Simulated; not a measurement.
Theory: DFT PBE, scalar-relativistic, plane waves, PAW, and for the lanthanide a 4f-in-core norm-conserving potential. All cells share a 660 eV cutoff and Γ-centred k meshes spaced at most about 0.3 Å⁻¹ (about 0.25 or finer for metals, 2π included). No spin polarisation.

Temperature and zero-point effects are left out.

**Question.** Which of these relaxed structures of Pr₂F is the lowest in energy?
1.

```
Pr F
1.0
     5.57115    0.00000    0.00000
     0.00000    5.57115    0.00000
     0.00000    0.00000    5.57115
Pr F
4 2
Direct
  0.25000 0.25000 0.25000
  0.75000 0.75000 0.25000
  0.25000 0.75000 0.75000
  0.75000 0.25000 0.75000
  0.00000 0.00000 0.00000
  0.50000 0.50000 0.50000
```

2.

```
Pr F
1.0
     3.60388    0.00000    0.00000
    -1.80194    3.12105    0.00000
     0.00000    0.00000    7.99848
Pr F
2 1
Direct
  0.00000 0.00000 0.78653
  0.00000 0.00000 0.21347
  0.00000 0.00000 0.50000
```

**Answer.** 1. The other, cell 2, lies 0.31 eV/atom higher. Forms: cell 1 cuprite type, Pn-3m; cell 2 P6/mmm. Counting F atoms around Pr (those within 1.25 times the shortest such distance or 1.15 times the sum of covalent radii, 1.27 where that leaves under three): cell 1 has Pr 2; cell 2 has Pr 1. Both come from invented guesses.

In P6/mmm an odd number of valence electrons (the lanthanide is held trivalent, its 4f shell in the core) allows no gap without spin; another valence of the lanthanide, a larger cell or a magnetic state could open one. Cells relaxed within their symmetry can be saddle points. Some candidate types were left out of the draw beforehand, so a known form may be missing.

The lanthanide is trivalent by construction, without f bands, f moments or other valences.
